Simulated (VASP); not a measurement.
Set up this calculation in VASP 6.6.1, as the native input.

```yaml
Task: density of states
Functional: PBE
Potentials_or_basis: VASP PAW PBE potentials, release 64 (Zn, Sn_d, N)
Cutoff: 520 eV
k_mesh: 12 × 12 × 12
Occupations: gaussian, width 0.1 eV
Spin: no spin polarisation
k_mesh_for_the_DOS: 18 × 18 × 18
Occupations_for_the_DOS: tetrahedron
Further_INCAR_settings: ALGO = Normal; EDIFF = 1e-06
```

Zn2SnN2:

```xyz
5
Lattice="-1.7654 1.8194 5.7028 1.7654 -1.8194 5.7028 1.7654 1.8194 -5.7028" Properties=species:S:1:pos:R:3 pbc="T T T"
Zn    1.7654    0.0000    2.3716
Zn    0.0000    1.8194    3.3312
Sn    0.0000    1.8194    0.0000
N     0.0000    0.0000    4.0161
N     0.0000    0.0000    7.3894
```

The cell was built by a generator and needn't be a form met in nature.

These files were run (other wordings do the same):

POSCAR

```
Zn2SnN2
1.0
   -1.7654200000      1.8194000000      5.7027800000
    1.7654200000     -1.8194000000      5.7027800000
    1.7654200000      1.8194000000     -5.7027800000
Zn Sn N
2 1 2
Direct
    0.2079360000      0.7079360000      0.5000000000
    0.7920640000      0.2920640000      0.5000000000
    0.5000000000      0.0000000000      0.5000000000
    0.3521190000      0.3521190000      0.0000000000
    0.6478810000      0.6478810000      0.0000000000
```

INCAR.step1

```
SYSTEM = Zn2SnN2
  PREC = Accurate
  ENCUT = 520
  EDIFF = 1E-6
  ISMEAR = 0
  SIGMA = 0.1
  LREAL = .False.
  LASPH = .True.
  NELM = 60
  ALGO = Normal
  ISIF = 2
  LWAVE = .False.
  LCHARG = .True.
  GGA = PE
  KPAR = 8
```

KPOINTS.step1

```
regular mesh
0
Gamma
  12 12 12
  0 0 0
```

INCAR.step2

```
SYSTEM = Zn2SnN2
  PREC = Accurate
  ENCUT = 520
  EDIFF = 1E-6
  ISMEAR = -5
  SIGMA = 0.1
  LREAL = .False.
  LASPH = .True.
  NELM = 60
  ALGO = Normal
  ISIF = 2
  LWAVE = .False.
  LCHARG = .False.
  GGA = PE
  LORBIT = 11
  KPAR = 8
  NEDOS = 1001
  ICHARG = 11
```

KPOINTS.step2

```
regular mesh
0
Gamma
  18 18 18
  0 0 0
```

Potentials or basis: VASP PAW PBE potentials, release 64 (Zn, Sn_d, N).

Run with:

```console
$ cat potpaw_PBE.64/Zn/POTCAR potpaw_PBE.64/Sn_d/POTCAR potpaw_PBE.64/N/POTCAR > POTCAR
$ cp INCAR.step1 INCAR
$ cp KPOINTS.step1 KPOINTS
$ mpirun -np 8 vasp_std > vasp.out
$ cp INCAR.step2 INCAR
$ cp KPOINTS.step2 KPOINTS
$ mpirun -np 8 vasp_std > vasp.out
```

Results of the run:

| Quantity | Value |
| --- | --- |
| Valence electrons inside the program's atomic spheres | Zn 10.87; Sn 12.04; N 3.61 |

Run time: 6.4 min on 8 MPI ranks on Intel(R) Xeon(R) Platinum 8559C (Emerald Rapids), with other jobs on the host, peak memory 1.7 GiB a rank.
